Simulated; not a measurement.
The cell is a free-standing 2H monolayer of SnSe2; cell and atoms were relaxed with r2SCAN. The sheet's in-plane cell has a = 3.760 Å, b = 3.760 Å (γ = 120.0°), and its outermost atoms lie 3.41 Å apart along the normal. Sn is surrounded by 6 Se at 2.76 Å; Se is surrounded by 3 Sn at 2.76 Å.

```cif
data_structure
_symmetry_space_group_name_H-M 'P 1'
_symmetry_Int_Tables_number 1
_cell_length_a 3.7599
_cell_length_b 3.7599
_cell_length_c 30.5319
_cell_angle_alpha 90.000
_cell_angle_beta 90.000
_cell_angle_gamma 120.000
_cell_volume 373.80
loop_
_atom_site_label
_atom_site_type_symbol
_atom_site_fract_x
_atom_site_fract_y
_atom_site_fract_z
_atom_site_occupancy
Sn1 Sn 0.33333 0.66667 0.29477 1
Se1 Se 0.66667 0.33333 0.35060 1
Se2 Se 0.66667 0.33333 0.23895 1
```
Periodic in the plane only; c spans the vacuum.

5 runs of the program on this cell differ in the functional (and in the settings that go with it). Levels are in eV from each run's valence top; v1 is the last filled band, c1 the first empty one.

Run A, mean stress 0.0 N/m (compression positive):

| point | v4 | v3 | v2 | v1 | c1 | c2 |
| --- | --- | --- | --- | --- | --- | --- |
| Γ | -0.89 | -0.89 | 0.00 | 0.00 | 0.88 | 4.26 |
| M | -4.02 | -2.45 | -0.75 | -0.52 | 0.29 | 2.67 |
| K | -3.86 | -3.50 | -2.44 | -0.35 | 1.16 | 2.76 |

Run B, mean stress -0.5 N/m (compression positive):

| point | v4 | v3 | v2 | v1 | c1 | c2 |
| --- | --- | --- | --- | --- | --- | --- |
| Γ | -0.95 | -0.95 | 0.00 | 0.00 | 1.16 | 4.44 |
| M | -4.34 | -2.61 | -0.81 | -0.63 | 0.62 | 2.94 |
| K | -4.14 | -3.80 | -2.63 | -0.45 | 1.57 | 3.12 |

Run C, mean stress -0.6 N/m (compression positive):

| point | v4 | v3 | v2 | v1 | c1 | c2 |
| --- | --- | --- | --- | --- | --- | --- |
| Γ | -0.94 | -0.94 | 0.00 | 0.00 | 1.81 | 5.11 |
| M | -4.39 | -2.62 | -0.81 | -0.65 | 1.30 | 3.63 |
| K | -4.19 | -3.84 | -2.67 | -0.47 | 2.28 | 3.83 |

Run D, mean stress +1.1 N/m (compression positive):

| point | v4 | v3 | v2 | v1 | c1 | c2 |
| --- | --- | --- | --- | --- | --- | --- |
| Γ | -0.85 | -0.85 | 0.00 | 0.00 | 0.55 | 3.63 |
| M | -3.96 | -2.36 | -0.73 | -0.49 | 0.06 | 2.30 |
| K | -3.77 | -3.44 | -2.40 | -0.33 | 0.91 | 2.42 |

Run E, mean stress -1.7 N/m (compression positive):

| point | v4 | v3 | v2 | v1 | c1 | c2 |
| --- | --- | --- | --- | --- | --- | --- |
| Γ | -0.85 | -0.85 | 0.00 | 0.00 | 0.42 | 3.44 |
| M | -3.98 | -2.37 | -0.73 | -0.49 | -0.06 | 2.21 |
| K | -3.80 | -3.44 | -2.42 | -0.33 | 0.80 | 2.33 |

Q: Match the runs to LDA, PBE, r2SCAN, HSE06, PBE0.

A: A is r2SCAN, B is HSE06, C is PBE0, D is PBE, E is LDA. In order of the gap: LDA none (overlap 0.06), PBE 0.06, r2SCAN 0.29, HSE06 0.62, PBE0 1.30 eV. The stress vanishes for r2SCAN, which relaxed the cell.

All values are calculated for a non-magnetic cell, which may be hypothetical.

No spin-orbit coupling is included; it can move band edges with weight on the heavy atoms by tenths of an eV.

The program warns that its thresholds are loose for a hybrid's stress.

Where bands overlap, v1 and c1 are numbered by the electron count and aren't everywhere filled or empty.

Gaps or overlaps of about a tenth of an eV are at the limit of these meshes: between the points read a gap can be smaller or closed.

The meshes of the hybrids are coarse, so their gaps aren't converged to the digits shown.

Wall times with 3 atoms in the input: LDA single point, 7.1 s on 2 threads; PBE relaxation, 7.9 s on one NVIDIA H100 GPU, with 2 threads; r2SCAN relaxation, 10 s on one NVIDIA H100 GPU, with 2 threads; PBE band structure, 11 s on 2 threads; r2SCAN single point, 19 s on 2 threads; PBE0 single point, 28 s on one NVIDIA H100 GPU, with 2 threads; HSE06 single point, 29 s on one NVIDIA H100 GPU, with 2 threads. They ran on 2 threads of AMD EPYC 7R13 (Zen 3), plus one NVIDIA H100 GPU for 4 of the runs. This isn't a like-for-like benchmark. The hosts were shared with other jobs. The program was a development build.
